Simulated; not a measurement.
The guess for TiBrF₃ was made by a generator: species swapped into a database cell of FeBiO3 (R3m, No. 160), with Ti on the Fe sites, Br on the Bi sites and F on the O sites. Lengths were set from tabulated atomic sizes, so they are only a guess.

```
Ti Br F
1.0
     3.00657    1.73584    2.55569
    -3.00657    1.73584    2.55569
     0.00000   -3.47169    2.55569
Ti Br F
1 1 3
Cartesian
  0.0000 0.0000 7.2896
  0.0000 0.0000 4.0574
  -1.4275 -0.8242 5.7432
  0.0000 1.6484 5.7432
  1.4275 -0.8242 5.7432
```

The calculation used DFT PBE, scalar-relativistic, plane waves, PAW. Cutoff 420 eV, Gaussian smearing, Γ-centred meshes. Cell and atoms relax first on a coarse mesh, the cell is then made exact in the group found at 0.06 to 0.08 Å, and last on a converged mesh; the steps can't lower the symmetry of their start. Collinear spin, starting moments Ti 1.0 μB; the moments died out early, so the last step has no spin.

A guess keeps its type if space group and coordination stay and the shape of the cell changes little (axis ratios within about 15 %, angles within 6°); the volume may change.

**Question.** Does this structure survive the relaxation?

**Answer.** It doesn't keep its type. The symmetry stays R3m (No. 160). The volume per atom grows by 87.0 %, from 16.0 to 29.9 Å³. The shortest distance goes from 2.08 Å (Ti–F) to 1.76 Å (Ti–F). The ratio c/a of the conventional cell changes by a factor of 0.57. Counting neighbours within 15 % of an atom's shortest distance, the start has Br 3, F 3, Ti 6 and the end Br 1, F 1, Ti 3. In detail, at the end Ti is surrounded by 3 F at 1.76 Å and 1 Br at 2.34 Å; Br is surrounded by 1 Ti at 2.34 Å; F has 1 Ti at 1.76 Å.

```xyz
5
Lattice="4.4795 2.5862 2.1530 -4.4795 2.5862 2.1530 0.0000 -5.1725 2.1530" Properties=species:S:1:pos:R:3 pbc="T T T"
Ti    0.0000    0.0000    6.2104
Br    0.0000    0.0000    3.8685
F    -3.0482   -1.7599    4.6650
F     0.0000    3.5198    4.6650
F     3.0482   -1.7599    4.6650
```

Formation energies are uncorrected and refer to the elements' standard structures at the same level (F₂ as a molecule). The references include crystalline Br.

**Question.** At what energy does it end?

**Answer.** −2.797 eV/atom. Whether it is stable depends on the other phases of the system, which aren't compared here.

The last run used a 6×6×6 mesh for its 5-atom cell and Gaussian smearing of 0.02 eV. No dispersion correction is applied, so the spacing and binding between layers, chains or molecules are poorly described. The reference form of Br is held partly by dispersion forces, which this level lacks. A later test with randomly moved atoms came back to the same energy, though modes that don't fit the test's cell weren't probed.

Cost: 4 of the runs behind this (inputs of 5 atoms; 1 unconverged or failed) lasted 20 s to 3.2 min of wall time each, on one thread of Arm Neoverse V2. Launch command: `dft run input.yaml --threads 1 --pin off --max-ram 2560MiB --backend cpu --events-out ev --progress --plain --runs-dir out`. The hosts were shared with other jobs. The program was a development build.
